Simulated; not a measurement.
# Relaxing Zr2H3

Computed with DFT PBE, scalar-relativistic, plane waves, PAW. Cutoff 420 eV, Γ-centred k mesh, Gaussian smearing, no spin polarisation in the final step.

This is the end of a relaxation of cell and atoms.

```xyz
10
Lattice="4.7743 0.0000 0.0000 0.0000 4.7743 0.0000 0.0000 0.0000 4.7743" Properties=species:S:1:pos:R:3 pbc="T T T"
Zr    1.1936    1.1936    1.1936
Zr    1.1936    3.5807    3.5807
Zr    3.5807    3.5807    1.1936
Zr    3.5807    1.1936    3.5807
H     0.0000    2.3871    2.3871
H     0.0000    2.3871    0.0000
H     2.3871    0.0000    2.3871
H     0.0000    0.0000    2.3871
H     2.3871    0.0000    0.0000
H     2.3871    2.3871    0.0000
```

The zero of energy is the elements' standard structures at the same level (H₂ as a molecule); no fitted shifts are applied.

Q: What space group does it have?

A: Pn-3m (No. 224). Conventional cell: a = 4.774 Å. Zr has 6 H at 2.07 Å; H is coordinated by 4 Zr at 2.07 Å and 4 H at 2.39 Å.

Q: How far does it lie from the elements in energy?

A: -0.51 eV/atom.

Q: Is it a metal?

A: Yes, bands cross the Fermi level on the 8×8×8 mesh.

The final run used a 8×8×8 mesh on its 10-atom cell and 0.10 eV smearing. For metals, differences of a few meV/atom aren't resolved. The cell came from a trial start, so Zr2H3 may not exist in this structure.

Cost: 3 runs of about 1.1 core-minutes in all, on Intel Xeon Platinum 8259CL (Skylake/Cascade Lake) (shared hosts).